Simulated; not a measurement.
Input

```yaml
crystal:
  lattice:
    - [0.0, 1.9215189282, 1.9215189282]
    - [1.9215189282, 0.0, 1.9215189282]
    - [1.9215189282, 1.9215189282, 0.0]
  atoms:
    - { symbol: Zn, position: [0.0, 0.0, 0.0] }
hamiltonian:
  xc: pbesol
  pseudopotentials:
    kind: paw
    paw:
      Zn: "pseudopotentials/Zn.paw"
basis:
  ecutwfc: 420
  fft_grid_basis: typed
kpoints:
  mp_grid: { grid: [16, 16, 16], shift: [0, 0, 0] }
magnetization:
  spin_polarized: false
scf:
  occupations: { method: fermi_dirac, width: 0.1 }
  lower_state_search: "off"
output:
  stress: true
```

Terminal output

```
Warning: the record states the generating functional pbe (its physics header spells it `PBE`), which answers neither for hamiltonian.xc's functional nor for the pbesol family's — results may be inconsistent (PPs are generated against a specific XC)
Engine: dft, x86_64-unknown-linux-gnu
Pseudopotentials: kind: paw
Pseudopotential: Zn, paw, valence charge 12, recommended cutoff 420 eV (normal) 
Functional definition: PBEsol
  exchange = pbesol_x
  correlation = pbesol_c
Crystal: 1 atoms, lattice volume = 14.189 Å³
Basis set: ecut = 420 eV, 283 PW (Γ)
Bands: 10, of which v1, the nominal top of the filled ones, is band 6 counted from 1 (5 counted from 0)
Symmetry: 48 space group operations
Space group: Fm-3m (ITA 225), of the structure as read, at distance tolerance 2.4e-5 Å
k-points: 145 of 4096
Non-local potential: Zn, projectors of the file, l = 0: 2, l = 1: 2, l = 2: 3, l = 3: 1
PAW form: soft (Blöchl's): semilocal exchange-correlation on the pseudo side does not see the compensation charge
PAW frozen core: Zn, regenerated for the run's functional, and the local potential with it (the file was generated under x = pbe(κ = 0.804, μ = 0.2195149727645171), c = pbe(β = 0.06672455060314922))
PAW one-centre angular grid: Zn, 590 points (default); XC on 64 Gauss nodes
Initial density: superposition of atomic densities (neutral atoms: chi_scale 0, normalization atom), corrected by the library's trained network
Initial wavefunctions: pseudopotential atomic-orbital guess
Functional: x = pbesol(κ = 0.804, μ = 0.12345679012345678), c = pbesol(β = 0.046)
SCF iter   1: F=—  HF=-3280.881562 eV  |F-HF|=—  |Δ(HF+E_count)|=         —  Δρ=4.80e-3  dr2=1.63e-3  ethr=1.77e-3  ⟨swp⟩=4.9  Hψ=9301  notcnv=0
SCF iter   2: F=—  HF=-3280.881295 eV  |F-HF|=—  |Δ(HF+E_count)|=   2.67e-4  Δρ=2.03e-3  dr2=3.40e-4  ethr=1.36e-5  ⟨swp⟩=2.0  Hψ=3600  notcnv=0
SCF iter   3: F=—  HF=-3280.881058 eV  |F-HF|=—  |Δ(HF+E_count)|=   2.37e-4  Δρ=5.12e-4  dr2=1.25e-5  ethr=2.84e-6  ⟨swp⟩=2.0  Hψ=2285  notcnv=0
SCF iter   4: F=—  HF=-3280.881064 eV  |F-HF|=—  |Δ(HF+E_count)|=   5.84e-6  Δρ=3.01e-5  dr2=7.80e-8  ethr=1.04e-7  ⟨swp⟩=1.8  Hψ=1969  notcnv=0
iter 5 did not close the SCF: its close was put off for the readings that it lacked (scf_convergence_deferred on its scf_iter line)
SCF iter   5: F=-3280.881064 eV  HF=-3280.881064 eV  |F-HF|=8.21e-10  |Δ(HF+E_count)|=  8.16e-10  Δρ=5.66e-6  dr2=1.21e-9  ethr=6.50e-10  ⟨swp⟩=2.0  Hψ=2325  notcnv=0
SCF iter   6: F=-3280.881064 eV  HF=-3280.881064 eV  |F-HF|=9.09e-13  |Δ(HF+E_count)|=   1.17e-9  Δρ=2.25e-7  dr2=3.06e-12  ethr=1.01e-11  ⟨swp⟩=1.4  Hψ=4550  notcnv=0
SCF 1 converged in 6 iterations: F = -3280.881064 eV  dr2 = 3.06e-12
SCF converged after 6 iterations
Free energy (F): -3280.881064 eV
Harris-Foulkes:  -3280.881064 eV  (|F-HF|=9.09e-13)
Internal energy: -3280.869517 eV  (E = F + TS)
E sigma→0 (E₀):  -3280.875290 eV
Entropy (-TS):   -0.011546 eV (-11.546 meV/atom)
Fermi energy:    11.918079 eV
--- Per-component energies (eV) ---
  E_band       = 58.120309
  E_kinetic    = 131.757686
  E_local      = -1486.738499  (includes V_loc(G=0)·N_el)
  E_nonlocal   = 611.507563
  E_hartree    = 622.839081
  E_xc         = -136.718471
  E_vxc        = -53.821171  (∫ρ·V_xc dr)
  E_paw        = -1787.410103  (= ΣΔE_a)
  E_vpaw       = -390.263014  (= ΣTr[D̂ρ^β])
  E_aug_tail   = -0.000371  (compensation charges beyond the density's cutoff)
  E_ewald      = -1236.903758
  E_core_change = 0.797355  (= ΣΔE_core)
  E_smearing   = -0.011546  (= −TS)
  E_closure    = -0.000000  (closes the sum)
  Σ components = -3280.881064   (vs F -3280.881064, Δ=0.00e0)
--- Stress (GPa, compression-positive) ---
       -0.327380      -0.000000       0.000000
       -0.000000      -0.327380       0.000000
       -0.000000      -0.000000      -0.327380
  P = ⅓ Tr σ = -0.3274 GPa (-3.274 kbar)
```

Timing: the PBEsol equation of state behind this took 0.92 s (wall time) on 2 threads of Intel Xeon Platinum 8488C (Sapphire Rapids). The host was shared with other jobs. The program was a development build.
